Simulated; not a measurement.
Computed with an electronic-structure code, DFT PBE, scalar-relativistic, plane waves, PAW. Each cell gets a short relaxation within its symmetry: 420 eV, a coarse mesh through Γ, smearing of 0.2 eV, at most 16 steps to 0.08 eV/Å and 0.8 GPa. No spin polarisation. Energies are free energies per atom, good to about 0.1 eV/atom between metallic cells, end volumes are rough, and groups of ends are read at 0.1 Å.

Two trial cells of Zr2Te3Pd2, not yet relaxed:

A.

```xyz
7
Lattice="3.0281 1.7483 5.8563 -3.0281 1.7483 5.8563 0.0000 -3.4966 5.8563" Properties=species:S:1:pos:R:3 pbc="T T T"
Zr    0.0000    0.0000    2.6192
Zr    0.0000    0.0000   14.9497
Te    0.0000    1.7483    5.8563
Te   -1.5141   -0.8741    5.8563
Te    1.5141   -0.8741    5.8563
Pd    0.0000    0.0000    8.7845
Pd    0.0000    0.0000    0.0000
```

B.

```xyz
7
Lattice="3.9500 0.0000 0.0000 -1.9750 3.4208 0.0000 0.0000 0.0000 11.8000" Properties=species:S:1:pos:R:3 pbc="T T T"
Zr    0.0000    2.2805    4.6610
Zr    1.9750    1.1403    7.1390
Te    1.9750    1.1403    2.9500
Te    0.0000    2.2805    8.8500
Te    0.0000    0.0000    0.0000
Pd    0.0000    2.2805    1.5340
Pd    1.9750    1.1403   10.2660
```

Task: Which is lower as given, and which after relaxing?

Result: As given, B is lower by 0.86 eV/atom. Relaxed, B is lower by 0.49 eV/atom, so the order holds. A goes from R-3m at 26.6 Å³/atom to R-3m at 24.3 Å³/atom and gains 0.45 eV/atom. B goes from P-3m1 at 22.8 Å³/atom to P-3m1 at 23.4 Å³/atom and gains 0.08 eV/atom. The closest pair in A goes from Zr–Pd at 2.62 Å to Zr–Pd at 2.63 Å. The closest pair in B goes from Te–Pd at 2.68 Å to Te–Pd at 2.75 Å. At the end: counting Te atoms around Pd and Zr (those within 1.25 times the shortest such distance or 1.15 times the sum of covalent radii), A and B both have Zr 3, Pd 6. The lowest end among all the guesses of this search lies 0.22 eV/atom under the better of the two.

These runs have no spin–orbit coupling, which can matter for Te.

Run times: of two of the runs behind this (PBE cell relaxation; inputs of 7 atoms), the shorter took 55 s of wall time and the longer 63 s, on one thread of Intel Xeon at 2.7 GHz. Launch command: `dft run input.yaml --threads 1 --pin off --max-ram 2560MiB --backend cpu --events-out ev --progress --plain --runs-dir out`. The hosts were shared, and the program was a development build.
